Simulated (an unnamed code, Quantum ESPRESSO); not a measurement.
# honeycomb MgO, 1 layer: biaxial strain by an ASE script, part 2 of 2

How do the band edges of honeycomb MgO, 1 layer move against the vacuum when the sheet is stretched?

Quantum ESPRESSO 7.5; plane-wave DFT, PBE, GBRV ultrasoft pseudopotentials; geometry by the unnamed code with PAW datasets.

So far. Step 2 (Relaxation with the unnamed code): Little changed from the start: no atom moved by 0.005 Å and no cell edge by 0.1 %.

## (3) Running the series

Under ESM bc1 levels count from the vacuum, or from the mean of the two vacuum levels where the sheet has a dipole, so band edges at unlike strains can be compared.

Level of this step: plane-wave DFT, PBE, GBRV ultrasoft pseudopotentials (Quantum ESPRESSO 7.5).

Input file run.py:

```python
import json
import numpy as np
from ase import Atoms
from ase.calculators.espresso import Espresso, EspressoProfile

profile = EspressoProfile(command='mpirun -n 2 pw.x -nk 2', pseudo_dir='../pseudo')
pseudopotentials = {'Mg': 'mg_pbe_v1.4.uspp.F.UPF', 'O': 'o_pbe_v1.2.uspp.F.UPF'}
system = {'ecutwfc': 40, 'ecutrho': 200, 'occupations': 'smearing', 'smearing': 'fd', 'degauss': 0.002}


def calculator(name, kpts, **extra):
    data = dict(control=dict(tprnfor=True, verbosity='high', disk_io='none'),
                system=system | extra,
                electrons=dict(conv_thr=1e-09, mixing_beta=0.4, mixing_mode='plain',
                               electron_maxstep=100))
    return Espresso(profile=profile, directory=name, pseudopotentials=pseudopotentials, kpts=kpts, input_data=data)


def centre(atoms):
    z = atoms.positions[:, 2]
    atoms.positions[:, 2] -= (z.max() + z.min()) / 2  # ESM wants the slab about z = 0
    return atoms

sheet = Atoms(
    ['O', 'Mg'],
    scaled_positions=[
        [0.6666666667, 0.3333333333, 0.5000000000],
        [0.3333333333, 0.6666666667, 0.5000000000]],
    cell=[
        [3.300000000007, 0.000000000000, 0.000000000000],
        [-1.650000000003, 2.857883832494, 0.000000000000],
        [0.000000000000, 0.000000000000, 15.000000000000]],
    pbc=True)

rows = []
for strain in [-0.03, -0.015, 0.0, 0.015, 0.03]:
    atoms = sheet.copy()
    atoms.set_cell(sheet.cell.array * [[1 + strain], [1 + strain], [1]], scale_atoms=True)
    atoms = centre(atoms)
    atoms.calc = calculator(f's{strain:+.3f}', (12, 12, 1), assume_isolated='esm', esm_bc='bc1', nbnd=12)
    energy = atoms.get_potential_energy()
    levels = np.array([atoms.calc.get_eigenvalues(kpt=i) for i in range(len(atoms.calc.get_ibz_k_points()))])
    top, bottom = levels[:, 7].max(), levels[:, 8].min()
    direct = (levels[:, 8] - levels[:, 7]).min()
    rows.append([strain, energy, top, bottom, direct])
    print(f'strain {strain:+.3f}: E = {energy:.5f} eV, valence top {top:.3f}, conduction bottom {bottom:.3f}, '
          f'gap {bottom - top:.3f}, least direct gap {direct:.3f} eV')

x, energy, top, bottom, direct = np.array(rows).T
area = np.linalg.norm(np.cross(*sheet.cell[:2]))
stiffness = np.polyfit(x, energy, 2)[0] / area * 16.0218  # C11 + C12, heights clamped
print(f'valence and conduction edges move by {np.polyfit(x, top, 1)[0]:.2f} and {np.polyfit(x, bottom, 1)[0]:.2f} eV per unit biaxial strain')
print(f'C11 + C12 with clamped heights: {stiffness:.1f} N/m')
json.dump(dict(rows=rows, stiffness=stiffness), open('result.json', 'w'))
```

On the command line:

```bash
> OMP_NUM_THREADS=1 python run.py
```

Output:

```text
strain -0.030: E = -2146.98411 eV, valence top -5.624, conduction bottom -2.015, gap 3.610, least direct gap 3.857 eV
strain -0.015: E = -2147.04180 eV, valence top -5.586, conduction bottom -2.084, gap 3.501, least direct gap 3.789 eV
strain +0.000: E = -2147.06122 eV, valence top -5.546, conduction bottom -2.159, gap 3.387, least direct gap 3.713 eV
strain +0.015: E = -2147.04704 eV, valence top -5.507, conduction bottom -2.239, gap 3.269, least direct gap 3.627 eV
strain +0.030: E = -2147.00358 eV, valence top -5.468, conduction bottom -2.321, gap 3.146, least direct gap 3.535 eV
valence and conduction edges move by 2.61 and -5.12 eV per unit biaxial strain
C11 + C12 with clamped heights: 127.2 N/m
```

The input that ASE wrote for the first run, and its log:

```
&CONTROL
   verbosity        = 'high'
   tprnfor          = .true.
   disk_io          = 'none'
   pseudo_dir       = '../pseudo'
/
&SYSTEM
   nbnd             = 12
   ecutwfc          = 40
   ecutrho          = 200
   occupations      = 'smearing'
   degauss          = 0.002
   smearing         = 'fd'
   assume_isolated  = 'esm'
   esm_bc           = 'bc1'
   ntyp             = 2
   nat              = 2
   ibrav            = 0
/
&ELECTRONS
   electron_maxstep = 100
   conv_thr         = 1e-09
   mixing_mode      = 'plain'
   mixing_beta      = 0.4
/
&IONS
/
&CELL
/
&FCP
/
&RISM
/
ATOMIC_SPECIES
O 15.999 o_pbe_v1.2.uspp.F.UPF
Mg 24.305 mg_pbe_v1.4.uspp.F.UPF

K_POINTS automatic
12 12 1  0 0 0

CELL_PARAMETERS angstrom
3.20100000000679 0.00000000000000 0.00000000000000
-1.60050000000291 2.77214731751918 0.00000000000000
0.00000000000000 0.00000000000000 15.00000000000000

ATOMIC_POSITIONS angstrom
O 1.6005000002 0.9240491057 0.0000000000  
Mg -0.0000000002 1.8480982118 0.0000000000
```

```text
Program PWSCF v.7.5 starts
[citation notice left out]

     Parallel version (MPI & OpenMP), running on       2 processor cores
     Number of MPI processes:                 2
     Threads/MPI process:                     1

     MPI processes distributed on     1 nodes
[... 1 line left out ...]

Warning: card &CELL ignored
Warning: card &FCP ignored
Warning: card &RISM ignored

     Current dimensions of program PWSCF are:
     Max number of different atomic species (ntypx) = 10
     Max number of k-points (npk) =  40000
     Max angular momentum in pseudopotentials (lmaxx) =  4
     Message from routine setup:
     using ibrav=0 with symmetry is DISCOURAGED, use correct ibrav instead

     K-points division:     npool     =       2
     Subspace diagonalization in iterative solution of the eigenvalue problem:
     a serial algorithm will be used

     G-vector sticks info
     --------------------
     sticks:   dense  smooth     PW     G-vecs:    dense   smooth      PW
     Sum         511     409    121                42949    30619    5259

     Using Slab Decomposition

     bravais-lattice index     =            0
     lattice parameter (alat)  =       6.0490  a.u.
     unit-cell volume          =     898.2347 (a.u.)^3
     number of atoms/cell      =            2
     number of atomic types    =            2
     number of electrons       =        16.00
     number of Kohn-Sham states=           12
     kinetic-energy cutoff     =      40.0000  Ry
     charge density cutoff     =     200.0000  Ry
     scf convergence threshold =      1.0E-09
     mixing beta               =       0.4000
     number of iterations used =            8  plain     mixing
     Exchange-correlation=  SLA  PW   PBX  PBC
                           (   1   4   3   4   0   0   0)

     Effective Screening Medium Method
     =================================
     Boundary Conditions: Vacuum-Slab-Vacuum
     total charge in unit cell        =   0.0000
     grid points for fit at edges     =        4

[... 10 lines left out ...]
     PseudoPot. # 1 for O  read from file:
     ../pseudo/o_pbe_v1.2.uspp.F.UPF
     Pseudo is Ultrasoft + core correction, Zval =  6.0
     Generated by new atomic code, or converted to UPF format
     Using radial grid of  737 points,  5 beta functions with:
                l(1) =   0
                l(2) =   0
                l(3) =   1
                l(4) =   1
                l(5) =   2
     Q(r) pseudized with  8 coefficients,  rinner =    0.900   0.900   0.900
                                                       0.900   0.900

     PseudoPot. # 2 for Mg read from file:
     ../pseudo/mg_pbe_v1.4.uspp.F.UPF
     Pseudo is Ultrasoft, Zval = 10.0
     Generated by new atomic code, or converted to UPF format
     Using radial grid of  821 points,  7 beta functions with:
                l(1) =   0
                l(2) =   0
                l(3) =   0
[... 474 lines left out ...]

     negative rho (up, down):  1.715E-04 0.000E+00

[... 1 line left out ...]

     total energy              =    -157.80043529 Ry
     estimated scf accuracy    <          7.0E-09 Ry

     iteration # 17     ecut=    40.00 Ry     beta= 0.40
[... 1 line left out ...]

[... 1 line left out ...]
------------------
[... 1 line left out ...]

     negative rho (up, down):  1.715E-04 0.000E+00

[... 1 line left out ...]

     End of self-consistent calculation

          k = 0.0000 0.0000 0.0000 (  3789 PWs)   bands (ev):

   -77.1511 -44.0581 -43.8771 -43.8771 -21.0196  -6.6623  -5.8712  -5.8712
    -2.0146  -0.4758  -0.1692   1.5885

     occupation numbers
     1.0000   1.0000   1.0000   1.0000   1.0000   1.0000   1.0000   1.0000
     0.0000   0.0000   0.0000   0.0000

[... 108 lines left out ...]

     the Fermi energy is    -2.8095 ev

!    total energy              =    -157.80043529 Ry
     estimated scf accuracy    <          9.5E-10 Ry
     smearing contrib. (-TS)   =      -0.00000000 Ry
     internal energy E=F+TS    =    -157.80043529 Ry

     The total energy is F=E-TS. E is the sum of the following terms:
     one-electron contribution =     -10.92699751 Ry
     hartree contribution      =       2.88747233 Ry
     xc contribution           =     -24.43603406 Ry
     ewald contribution        =    -125.32487605 Ry

     convergence has been achieved in  17 iterations

     negative rho (up, down):  1.715E-04 0.000E+00

     Forces acting on atoms (cartesian axes, Ry/au):

     atom    1 type  1   force =     0.00000000    0.00000000    0.00000000
     atom    2 type  2   force =     0.00000000    0.00000000    0.00000000
     The non-local contrib.  to forces
     atom    1 type  1   force =     0.00000000    0.00000000    0.00000000
     atom    2 type  2   force =     0.00000000   -0.00000000    0.00000000
     The ionic contribution  to forces
     atom    1 type  1   force =    -0.00000000    0.00000000    0.00000000
     atom    2 type  2   force =     0.00000000   -0.00000000    0.00000000
     The local contribution  to forces
     atom    1 type  1   force =    -0.00000001    0.00000001   -0.00000160
     atom    2 type  2   force =     0.00000008   -0.00000005   -0.00000266
     The core correction contribution to forces
     atom    1 type  1   force =    -0.00000000    0.00000000   -0.00000000
     atom    2 type  2   force =     0.00000000    0.00000000    0.00000000
     The Hubbard contrib.    to forces
     atom    1 type  1   force =     0.00000000    0.00000000    0.00000000
     atom    2 type  2   force =     0.00000000    0.00000000    0.00000000
     The SCF correction term to forces
     atom    1 type  1   force =     0.00000000   -0.00000000   -0.00000000
     atom    2 type  2   force =    -0.00000000    0.00000000   -0.00000000

     Total force =     0.000000     Total SCF correction =     0.000000
     Message from routine punch:
     Nothing written, as per user request (disk_io='none')

[... 1 line left out ...]

[... 1 line left out ...]

[... 1 line left out ...]

[... 3 lines left out ...]

[... 1 line left out ...]

[... 2 lines left out ...]

[... 1 line left out ...]

[... 1 line left out ...]

=------------------------------------------------------------------------------=
   JOB DONE.
=------------------------------------------------------------------------------=
```

Numbers from this step:

```
biaxial stiffness : 127.2 N/m
```

Band edge from the vacuum level against biaxial strain:

```csv
biaxial strain (%),valence top (eV),conduction bottom (eV)
-3.00,-5.62,-2.01
-1.50,-5.59,-2.08
0.00,-5.55,-2.16
1.50,-5.51,-2.24
3.00,-5.47,-2.32
```

Table of gap by biaxial strain:

```csv
biaxial strain (%),on the mesh (eV),least direct (eV)
-3.00,3.61,3.86
-1.50,3.50,3.79
0.00,3.39,3.71
1.50,3.27,3.63
3.00,3.15,3.54
```

Energy over the lowest against biaxial strain:

```csv
biaxial strain (%),energy over the lowest (meV)
-3.00,77.1
-1.50,19.4
0.00,0
1.50,14.2
3.00,57.6
```

## (4) Running the series: PBE, SG15 norm-conserving

Level of this step: plane-wave DFT, PBE, SG15 norm-conserving pseudopotentials (Quantum ESPRESSO 7.5).

run.py is the input of step 3 with these lines changed:

```diff
@@ -6,4 +6,4 @@
 profile = EspressoProfile(command='mpirun -n 2 pw.x -nk 2', pseudo_dir='../pseudo')
-pseudopotentials = {'Mg': 'mg_pbe_v1.4.uspp.F.UPF', 'O': 'o_pbe_v1.2.uspp.F.UPF'}
-system = {'ecutwfc': 40, 'ecutrho': 200, 'occupations': 'smearing', 'smearing': 'fd', 'degauss': 0.002}
+pseudopotentials = {'Mg': 'Mg_ONCV_PBE-1.2.upf', 'O': 'O_ONCV_PBE-1.2.upf'}
+system = {'ecutwfc': 60, 'ecutrho': 240, 'occupations': 'smearing', 'smearing': 'fd', 'degauss': 0.002}
```

On the command line:

```bash
> OMP_NUM_THREADS=1 python run.py
```

Output:

```text
strain -0.030: E = -1915.10324 eV, valence top -5.636, conduction bottom -2.030, gap 3.606, least direct gap 3.849 eV
strain -0.015: E = -1915.16567 eV, valence top -5.597, conduction bottom -2.103, gap 3.493, least direct gap 3.780 eV
strain +0.000: E = -1915.18771 eV, valence top -5.559, conduction bottom -2.181, gap 3.378, least direct gap 3.708 eV
strain +0.015: E = -1915.17404 eV, valence top -5.520, conduction bottom -2.262, gap 3.257, least direct gap 3.618 eV
strain +0.030: E = -1915.13067 eV, valence top -5.482, conduction bottom -2.347, gap 3.134, least direct gap 3.521 eV
valence and conduction edges move by 2.57 and -5.29 eV per unit biaxial strain
C11 + C12 with clamped heights: 133.4 N/m
```

This step gave:

```
biaxial stiffness : 133.4 N/m
```

Table of band edge from the vacuum level by biaxial strain:

```csv
biaxial strain (%),valence top (eV),conduction bottom (eV)
-3.00,-5.64,-2.03
-1.50,-5.60,-2.10
0.00,-5.56,-2.18
1.50,-5.52,-2.26
3.00,-5.48,-2.35
```

The gap by biaxial strain:

```csv
biaxial strain (%),on the mesh (eV),least direct (eV)
-3.00,3.61,3.85
-1.50,3.49,3.78
0.00,3.38,3.71
1.50,3.26,3.62
3.00,3.13,3.52
```

Energy over the lowest against biaxial strain:

```csv
biaxial strain (%),energy over the lowest (meV)
-3.00,84.5
-1.50,22.0
0.00,0
1.50,13.7
3.00,57.0
```

## (5) The arithmetic

Under equal strain ε in the plane, E = A (C11 + C12) ε². From the points at ±1.5 %: d²E/dε² = (19.42 + 14.18 − 2 × 0.00) meV / 0.015² = 149 eV, and 149/(2 × 9.431 Å²) × 16.02 = 127 N/m.

## (6) What came out

| Item | Value |
| --- | --- |
| C11 + C12, heights clamped, PBE, GBRV ultrasoft | 127 N/m |
| gap on the mesh at zero strain, PBE, GBRV ultrasoft | 3.39 eV |
| valence top below the vacuum at zero strain, PBE, GBRV ultrasoft | 5.55 eV |
| shift of the valence top per unit biaxial strain, PBE, GBRV ultrasoft | 2.6 eV |
| shift of the conduction bottom per unit biaxial strain, PBE, GBRV ultrasoft | -5.1 eV |
| C11 + C12, heights clamped, PBE, SG15 norm-conserving | 133 N/m |
| gap on the mesh at zero strain, PBE, SG15 norm-conserving | 3.38 eV |
| valence top below the vacuum at zero strain, PBE, SG15 norm-conserving | 5.56 eV |
| shift of the valence top per unit biaxial strain, PBE, SG15 norm-conserving | 2.6 eV |
| shift of the conduction bottom per unit biaxial strain, PBE, SG15 norm-conserving | -5.3 eV |

**Reading.** The sheet's biaxial stiffness comes to 127 N/m and its gap at zero strain to 3.39 eV (PBE, GBRV ultrasoft). From −3 % to +3 % the gap on the mesh goes from 3.61 to 3.15 eV; it is indirect at every strain. Semilocal gaps are too small.

[Logs are printed without paths, hosts, clocks, repeated set-up lines and the standing remarks that a program may print on its own settings, such as how far it seeks lower states.]

[Hosts, paths, dates, database ids (printed as entryN), source tags and the programs' standing remarks are cut or masked in the printed files.]

[Maps of the electrostatic potential energy from the unnamed code leave out the sawtooth potential of an applied field or a dipole correction, so their vacuum need not be flat; planar profiles and work functions include it.]
